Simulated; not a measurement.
**ThSb₂ in the UAs2-type structure**

**The experiment.** The Crystallography Open Database holds a cell as deposited of tetragonal ThSb2 (space group P4/nmm), temperature not stated (1956): a, c = 4.353, 9.172 Å, 28.97 Å³/atom.

Level of theory: DFT, PBE, scalar-relativistic, no spin polarisation; plane waves to 420 eV with PAW datasets, Γ-centred 6×6×4 mesh, 0.05 eV Gaussian smearing. The datasets are the program's generated set soft_2.

```xyz
6
Lattice="4.4232 0.0000 0.0000 0.0000 4.4232 0.0000 0.0000 0.0000 9.1498" Properties=species:S:1:pos:R:3 pbc="T T T"
Th    2.2116    0.0000    2.5342
Th    0.0000    2.2116    6.6156
Sb    2.2116    0.0000    5.8150
Sb    0.0000    2.2116    3.3348
Sb    0.0000    0.0000    0.0000
Sb    2.2116    2.2116    0.0000
```

The start was a prototype's sites filled with these elements; the Crystallography Open Database holds the compound in this structure.

The cell above was scaled in volume, and shape and atoms were relaxed at each volume within its symmetry. Energies are counted from the cell above.

Cell and atoms are those of this level's equilibrium.

| V (Å³/atom) | ΔE (meV/atom) | P (GPa) |
| --- | --- | --- |
| 28.19 | 22.6 | 4.6 |
| 28.64 | 11.6 | 3.2 |
| 29.24 | 2.8 | 1.5 |
| 29.83 | 0.0 | 0.0 |
| 30.43 | 2.6 | -1.4 |
| 31.03 | 10.0 | -2.6 |
| 31.92 | 29.2 | -4.2 |
| 32.82 | 56.8 | -5.6 |

Task: What do the points give for the equilibrium volume, the bulk modulus and its pressure derivative (third-order Birch–Murnaghan)?

Result: V0 = 29.84 Å³/atom, B0 = 72 GPa, B0′ = 4.2.

B0·V0 = 72.2 GPa × 29.84 Å³ = 13.45 eV/atom sets the scale: near the minimum ΔE ≈ ½ B0 V0 x², with x = V/V0 − 1, and a pressure of 0.7 GPa squeezes the volume by about 1 %. At the ends of the curve: x = −5.5 % predicts 20.4 meV/atom and the run gives 22.6; x = +10.0 % predicts 67.0 meV/atom and the run gives 56.8. The curve is steeper than the parabola on the compressed side and flatter on the expanded side: the bulk modulus rises with pressure.

**Comparison.** The computed cell (4.423, 9.150 Å, 29.83 Å³/atom) differs from the database's by +3.0 % in volume, about +1.0 % in length. The axes miss by +1.6 %, −0.2 %, so errors cancel in the volume. PBE usually overestimates volumes by a few per cent. Spin–orbit coupling, left out, also moves the volume of such heavy elements' compounds.

Scalar-relativistic only: spin–orbit splittings of the heavy atoms' levels are missing. The run is a metal.

Wall times with 6 atoms in the input, where recorded: PBE fixed-volume relaxation (7 runs), 11 to 22 s each; PBE single point, 34 s. They ran on 4 threads of Arm Neoverse V1. Launch command: `dft run input.yaml --threads 4 --pin off --max-ram 8192MiB --backend cpu --events-out ev --progress --plain --runs-dir out`. This isn't a like-for-like benchmark. The hosts were shared, and the program was a development build.
